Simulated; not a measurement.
**ScAlN$_{2}$: zone-centre modes**

Method: DFT PBE, scalar-relativistic, plane waves, PAW. Plane waves to 420 eV; Γ-centred k mesh 4×4×6; fixed occupations. No spin polarisation. Phonons by linear response, acoustic sum rule imposed.

Relaxed structure:
```yaml
crystal:
  lattice:
    - [5.78412, 0.00000, 0.00000]
    - [0.00000, 6.78510, 0.00000]
    - [0.00000, 0.00000, 5.03063]
  atoms:
    - { symbol: Sc, position: [0.40728, 0.12413, 0.48026] }
    - { symbol: Sc, position: [0.90728, 0.37587, 0.48026] }
    - { symbol: Sc, position: [0.09272, 0.62413, 0.98026] }
    - { symbol: Sc, position: [0.59272, 0.87587, 0.98026] }
    - { symbol: Al, position: [0.42402, 0.62634, 0.49602] }
    - { symbol: Al, position: [0.57598, 0.37366, 0.99602] }
    - { symbol: Al, position: [0.92402, 0.87366, 0.49602] }
    - { symbol: Al, position: [0.07598, 0.12634, 0.99602] }
    - { symbol: N, position: [0.43867, 0.60998, 0.87384] }
    - { symbol: N, position: [0.56133, 0.39002, 0.37384] }
    - { symbol: N, position: [0.59871, 0.85981, 0.40789] }
    - { symbol: N, position: [0.40129, 0.14019, 0.90789] }
    - { symbol: N, position: [0.93867, 0.89002, 0.87384] }
    - { symbol: N, position: [0.06133, 0.10998, 0.37384] }
    - { symbol: N, position: [0.90129, 0.35981, 0.90789] }
    - { symbol: N, position: [0.09871, 0.64019, 0.40789] }
```

The structure comes from a proposed guess, relaxed at this level; another structure or a mixture of phases may lie lower.

**Question.** Is this structure stable against zone-centre distortions?

**Answer.** Yes, at Γ: no optical mode is imaginary. Strains and other wave vectors aren't tested by this run.

**Question.** List the optical modes at Γ without the LO field (i marks imaginary ones).

**Answer.**
```
frequency (THz)  degeneracy  IR intensity of the level ((D/Å)²/amu)
           4.79           1                                    0.00
           5.70           1                                    0.00
           5.92           1                                    0.00
           6.28           1                                    0.00
           7.18           1                                    0.03
           7.25           1                                    0.02
           7.48           1                                    0.03
           8.31           1                                    0.00
           8.36           1                                    0.00
           8.74           1                                    7.24
           9.06           1                                   24.44
           9.76           1                                    0.00
           9.87           1                                    0.61
          10.60           1                                    0.68
          10.69           1                                    1.42
          10.74           1                                    0.00
          11.86           1                                    0.00
          12.02           1                                    0.23
          12.42           1                                    3.03
          12.58           1                                    5.47
          13.02           1                                    2.97
          13.03           1                                    0.00
          13.30           1                                   58.31
          13.58           1                                    4.40
          14.60           1                                    0.27
          15.30           1                                   45.94
          15.43           1                                    8.16
          15.80           1                                   10.81
          15.98           1                                    0.00
          16.29           1                                   46.17
          16.62           1                                    0.00
          16.84           1                                  127.58
          17.37           1                                    9.88
          17.78           1                                   56.28
          17.99           1                                    0.23
          18.02           1                                    0.15
          18.32           1                                    7.90
          18.95           1                                    0.00
          19.08           1                                    3.24
          19.24           1                                   24.52
          19.28           1                                    0.00
          20.03           1                                    6.61
          20.10           1                                   13.48
          20.95           1                                    0.00
          21.27           1                                    5.06
```

Cost: the PBE phonon run behind this took 4.3 min on 3 threads of Intel Xeon 6975P-C (Granite Rapids), with a peak memory of 3.3 GiB. Command: `dft run input.yaml --threads 3 --pin off --max-ram 7680MiB --backend cpu --events-out ev --progress --plain --runs-dir out`. The host was shared, so the time is rough. The program was a development build.
